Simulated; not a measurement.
## Al started in the widest void in diamond Si, 65 atoms, charge −1

These are results of DFT, PBEsol, PAW, plane waves, not measurements.

Command:

```sh
dft run in.yaml --threads 7 --pin off --max-ram 13300MiB --runs-dir r --events-out ev --progress --plain
```

The input less its lattice and atoms:

```yaml
crystal:
  symmetry: { detect: false }
kpoints:
  mp_grid: { grid: [1, 1, 1], shift: [0.25, 0.25, 0.25] }
hamiltonian:
  xc: pbesol
total_charge: -1
scf:
  occupations: { method: fermi_dirac, width: 0.01 }
relax:
  f_tol: 0.03
  max_steps: 80
  escape_saddle: false
  adjacent_minimum: "off"
output:
  forces: true
  eigenvalues: true
  populations: true
  charged_corrections: { epsilon: 11.7 }
```

Start:

```xyz
65
Lattice="10.8656 0.0000 0.0000 0.0000 10.8656 0.0000 0.0000 0.0000 10.8656" Properties=species:S:1:pos:R:3 pbc="T T T"
Si   10.8318   10.8561    0.0131
Si   10.8587   10.8332    5.4522
Si    0.0262    5.4164   10.8588
Si    0.0253    5.4351    5.4429
Si    5.4247   10.8502    0.0182
Si    5.4447    0.0187    5.4345
Si    5.3921    5.4007    0.0280
Si    5.4638    5.4764    5.4129
Si    1.3727    1.3538    1.3452
Si    1.3628    1.3803    6.7873
Si    1.3496    6.8048    1.3483
Si    1.3960    6.7754    6.7634
Si    6.7767    1.3244    1.3741
Si    6.7796    1.3539    6.7970
Si    6.8094    6.7870    1.3759
Si    6.7938    6.8250    6.7673
Si    2.7129    2.7331   10.8457
Si    2.7276    2.7140    5.4886
Si    2.7368    8.1481    0.0217
Si    2.7061    8.1793    5.4611
Si    8.1626    2.7388    0.0090
Si    8.1314    2.7252    5.4476
Si    8.1197    8.1630   10.8403
Si    8.1683    8.1680    5.4388
Si    4.0573    4.0959    1.3504
Si    4.1079    4.0572    6.7913
Si    4.0700    9.5173    1.3554
Si    4.0625    9.5353    6.8078
Si    9.5285    4.0698    1.3652
Si    9.5164    4.0970    6.8051
Si    9.5176    9.5123    1.3357
Si    9.5236    9.5095    6.7725
Si    2.7105   10.8386    2.7233
Si    2.7159    0.0026    8.1491
Si    2.7197    5.4099    2.6908
Si    2.7330    5.4319    8.1157
Si    8.1477   10.8590    2.7154
Si    8.1430   10.8598    8.1197
Si    8.1400    5.4513    2.7271
Si    8.1631    5.4011    8.1315
Si    4.0907    1.3394    4.0831
Si    4.1313    1.3853    9.5285
Si    4.0869    6.8363    4.0686
Si    4.0552    6.7783    9.5051
Si    9.4988    1.3775    4.0834
Si    9.5156    1.3702    9.5130
Si    9.5357    6.8376    4.0916
Si    9.4989    6.8047    9.5184
Si    0.0391    2.6922    2.6993
Si    0.0309    2.7148    8.1360
Si   10.8647    8.1408    2.6924
Si    0.0077    8.1567    8.1355
Si    5.4333    2.7103    2.6904
Si    5.4095    2.7628    8.1249
Si    5.4338    8.1333    2.7139
Si    5.4083    8.1503    8.1485
Si    1.3467    4.0847    4.0659
Si    1.3449    4.0359    9.4896
Si    1.3774    9.5088    4.0978
Si    1.3566    9.5313    9.5446
Si    6.7614    4.0516    4.0609
Si    6.7884    4.0715    9.5014
Si    6.7878    9.4973    4.0623
Si    6.7740    9.5321    9.5141
Al    4.0684    4.0548    4.0822
```

Steps:

| step | energy less the first (eV) | largest force component (eV/Å) |
| --- | --- | --- |
| start | 0.000 | 1.292 |
| 1 | -0.787 | 0.479 |
| 2 | -0.814 | 0.405 |
| 3 | -0.869 | 0.067 |
| 4 | -0.871 | 0.029 |

A structure on the way, about -0.79 eV from the start:

```
Si Al
1.0
    10.86558    0.00000    0.00000
     0.00000   10.86558    0.00000
     0.00000    0.00000   10.86558
Si Al
64 1
Cartesian
  10.8534 10.8574 0.0025
  10.8516 10.8477 5.4291
  10.8618 5.4330 10.8557
  10.8537 5.4435 5.4442
  5.4335 10.8595 10.8575
  5.4459 10.8567 5.4407
  5.4357 5.4314 10.8517
  5.4925 5.4897 5.4669
  1.3581 1.3579 1.3534
  1.3068 1.3227 6.8652
  1.3186 6.8637 1.3109
  1.3650 6.7893 6.7816
  6.8664 1.3122 1.3104
  6.7978 1.3556 6.7856
  6.8036 6.7932 1.3503
  6.8426 6.8436 6.8292
  2.7015 2.7148 10.8628
  2.6603 2.6602 5.5237
  2.7183 8.1704 10.8507
  2.6927 8.1668 5.4415
  8.1708 2.7212 10.8491
  8.1555 2.7078 5.4357
  8.1427 8.1482 10.8584
  8.1704 8.1746 5.4315
  4.0831 4.1031 1.3265
  4.0892 4.0626 6.8263
  4.0844 9.5184 1.3419
  4.0715 9.5160 6.7973
  9.5248 4.0791 1.3473
  9.5086 4.0909 6.7993
  9.5128 9.5120 1.3399
  9.5234 9.5158 6.8006
  2.7123 10.8583 2.7064
  2.7172 10.8499 8.1696
  2.6712 5.4658 2.6554
  2.6989 5.4305 8.1480
  8.1686 10.8459 2.7157
  8.1441 10.8638 8.1417
  8.1610 5.4381 2.6905
  8.1654 5.4175 8.1596
  4.0951 1.3471 4.0919
  4.0925 1.3732 9.5235
  4.0874 6.8437 4.0706
  4.0710 6.7926 9.5068
  9.5144 1.3645 4.0801
  9.5090 1.3509 9.5170
  9.5103 6.8102 4.0847
  9.5116 6.8092 9.5121
  0.0107 2.7050 2.7038
  10.8476 2.7175 8.1685
  10.8423 8.1592 2.7053
  0.0067 8.1449 8.1439
  5.4869 2.6687 2.6408
  5.4395 2.7075 8.1474
  5.4454 8.1552 2.6893
  5.4178 8.1605 8.1594
  1.3341 4.0903 4.0929
  1.3413 4.0693 9.5127
  1.3581 9.5154 4.0788
  1.3466 9.5173 9.5179
  6.8127 4.0669 4.0593
  6.7987 4.0760 9.5052
  6.7970 9.5064 4.0748
  6.7998 9.5139 9.5166
  4.0606 4.0439 4.0841
```

End:

```
Si Al
1.0
    10.86558    0.00000    0.00000
     0.00000   10.86558    0.00000
     0.00000    0.00000   10.86558
Si Al
64 1
Cartesian
  10.8647 10.8638 0.0005
  10.8557 10.8562 5.4272
  10.8649 5.4316 10.8611
  10.8566 5.4341 5.4362
  5.4315 10.8636 10.8593
  5.4347 10.8572 5.4356
  5.4367 5.4358 10.8512
  5.4949 5.4946 5.4874
  1.3634 1.3630 1.3554
  1.2882 1.2912 6.9012
  1.3073 6.9014 1.2947
  1.3558 6.7944 6.7866
  6.9022 1.3062 1.2912
  6.7945 1.3566 6.7862
  6.7958 6.7955 1.3446
  6.8512 6.8519 6.8450
  2.7097 2.7109 0.0033
  2.6161 2.6198 5.5402
  2.7269 8.1790 10.8471
  2.6982 8.1544 5.4360
  8.1787 2.7273 10.8459
  8.1531 2.7005 5.4354
  8.1478 8.1483 10.8629
  8.1613 8.1630 5.4162
  4.0886 4.0865 1.3363
  4.0730 4.0717 6.8196
  4.0884 9.5273 1.3564
  4.0765 9.5143 6.7831
  9.5284 4.0865 1.3560
  9.5131 4.0773 6.7838
  9.5132 9.5120 1.3497
  9.5139 9.5130 6.7918
  2.7148 0.0076 2.7091
  2.7230 10.8420 8.1731
  2.6414 5.5054 2.6254
  2.6982 5.4333 8.1477
  8.1761 10.8458 2.7190
  8.1475 0.0002 8.1435
  8.1567 5.4345 2.6887
  8.1640 5.4158 8.1569
  4.0833 1.3598 4.0928
  4.0841 1.3664 9.5201
  4.0729 6.8296 4.0672
  4.0771 6.7942 9.5088
  9.5219 1.3682 4.0828
  9.5116 1.3582 9.5144
  9.5119 6.7918 4.0756
  9.5166 6.7967 9.5137
  0.0088 2.7132 2.7075
  10.8418 2.7242 8.1729
  10.8467 8.1758 2.7195
  0.0012 8.1473 8.1434
  5.5123 2.6401 2.6197
  5.4355 2.6990 8.1471
  5.4371 8.1563 2.6887
  5.4156 8.1644 8.1554
  1.3541 4.0810 4.0941
  1.3635 4.0838 9.5207
  1.3661 9.5227 4.0836
  1.3571 9.5108 9.5147
  6.8264 4.0722 4.0663
  6.7933 4.0772 9.5091
  6.7903 9.5129 4.0750
  6.7956 9.5154 9.5129
  4.0413 4.0327 4.0797
```

Self-consistency was reached.

Time: 36 s of wall time on 7 threads of a Neoverse-V2 processor, on a host shared with other runs; peak host memory 1.8 GiB.

How much energy did the relaxation gain, and which atom moved most?

0.87 eV in 4 steps, from a start with small random displacements (neighbours that lie too close to an added atom are first pushed off); atom 10 (Si) moved 0.16 Å, the median atom 0.03 Å (drift of the whole cell removed).

The run had no spin, and a state with a moment may lie lower. The one k point has no symmetry partners, which can distort the end along one axis.
